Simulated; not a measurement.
Input and command of a calculation (plane waves; scalar-relativistic PAW potentials unless the input names others):

```yaml
crystal:
  lattice:
    - [4.2136692919, 0.0, 0.0]
    - [-2.1068346459, 3.6491446499, 0.0]
    - [0.0, 0.0, 24.082975351]
  atoms:
    - { symbol: ca, position: [0.0, 0.0, 0.0] }
    - { symbol: Se, position: [0.6666666667, 0.3333333333, 0.0714285714] }
    - { symbol: Ca, position: [0.3333333333, 0.6666666667, 0.1428571429] }
    - { symbol: Se, position: [0.6666666667, 0.3333333333, 0.2142857143] }
    - { symbol: Ca, position: [0.0, 0.0, 0.2857142857] }
    - { symbol: Se, position: [0.6666666667, 0.3333333333, 0.3571428571] }
    - { symbol: Ca, position: [0.3333333333, 0.6666666667, 0.4285714286] }
    - { symbol: Se, position: [0.0, 0.0, 0.5] }
    - { symbol: Ca, position: [0.6666666667, 0.3333333333, 0.5714285714] }
    - { symbol: Se, position: [0.3333333333, 0.6666666667, 0.6428571429] }
    - { symbol: Ca, position: [0.0, 0.0, 0.7142857143] }
    - { symbol: Se, position: [0.3333333333, 0.6666666667, 0.7857142857] }
    - { symbol: Ca, position: [0.6666666667, 0.3333333333, 0.8571428571] }
    - { symbol: Se, position: [0.3333333333, 0.6666666667, 0.9285714286] }
basis:
  ecutwfc: 420
kpoints:
  mp_grid: { grid: [9, 9, 2] }
hamiltonian:
  xc: pbe
scf:
  occupations: { method: gaussian, width: 0.02 }
  max_iter: 80
output:
  forces: true
  eigenvalues: true
  stress: true
relax:
  adjacent_minimum: "off"
  f_tol: 0.01
  max_steps: 45
  cell: { stress_tol: 0.05 }
```

```bash
dft run input.yaml --threads 1 --pin off --max-ram 2560MiB --backend cpu --events-out ev --progress --plain --runs-dir out
```

Q: Will this input run?

A: The program refuses it, because of an unknown element (crystal.atoms[0].symbol: "Ca" → "ca"). With the sound run's settings it is accepted.

Abridged log:
```
Error: YAML parse error: error: line 7 column 17: `ca` is not an element symbol (H … Og, case-exact)
 --> <input>:7:17
  |
5 |     - [0.0, 0.0, 24.082975351]
6 |   atoms:
7 |     - { symbol: ca, position: [0.0, 0.0, 0.0] }
  |                 ^ `ca` is not an element symbol (H … Og, case-exact)
8 |     - { symbol: Se, position: [0.6666666667, 0.3333333333, 0.0714285714] }
9 |     - { symbol: Ca, position: [0.3333333333, 0.6666666667, 0.1428571429] }
  |
```